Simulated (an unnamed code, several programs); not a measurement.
BeGeSb2, ordered on the wurtzite lattice (P3m1) with 4 atoms a cell, relaxed with PBE in the unnamed code (plane waves, PAW): it is trigonal, P3m1 (No. 156); conventional cell a = 4.168 Å, c = 6.901 Å, 25.96 Å³ an atom. Around Be lie 4 Sb at 2.45–2.53 Å; around Ge lie 4 Sb at 2.66–2.70 Å; around Sb lie 1 Be at 2.53 Å and 3 Ge at 2.70 Å; around Sb lie 3 Be at 2.45 Å and 1 Ge at 2.66 Å. The cell was then scaled with its shape and fractional coordinates held, which makes it stiffer than a relaxed compression. These are computed values for a spin-unpolarised cell that may be hypothetical; none is a measurement.

| V (Å³/atom) | E (meV/atom) |
| --- | --- |
| 24.398 | 17.42 |
| 25.176 | 4.17 |
| 25.955 | 0.00 |
| 27.512 | 13.64 |

Question: Pass a cubic E = c₀ + c₁u + c₂u² + c₃u³, with u = V − 25.760 Å³, through these points.

Answer: c₀ = 0.26, c₁ = -2.630, c₂ = 6.680, c₃ = -0.4684 (meV and Å³).

Question: Where is the minimum, and what bulk modulus follows?

Answer: dE/du = 0 at u = +0.201, so V₀ = 25.96 Å³. B = V₀ d²E/dV² = 25.96 × (2c₂ + 6c₃u) = 25.96 × 12.795 = 332 meV/Å³, and 1 meV/Å³ is 0.16022 GPa: 53 GPa. A third-order Birch-Murnaghan fit to all five points gives 25.97 Å³ and 53 GPa.

Question: Predict the energy and the pressure at the withheld volume, 26.734 Å³.

Answer: With u = +0.974: E ≈ 3.60 meV and P = −dE/dV ≈ -1.45 GPa. The run gives 3.54 meV and, from its stress, -1.44 GPa.

Cost: 5 of the runs behind this (PBE single point; inputs of 4 atoms) needed 3.1 to 3.6 s of wall time each (median 3.5 s), on 2 threads of Arm Neoverse V1. Launch command: `dft run input.yaml --threads 2 --pin off --max-ram 2764MiB --backend cpu --events-out ev --progress --plain --runs-dir out`. The hosts were shared, so the times are rough. The unnamed code was a development build.
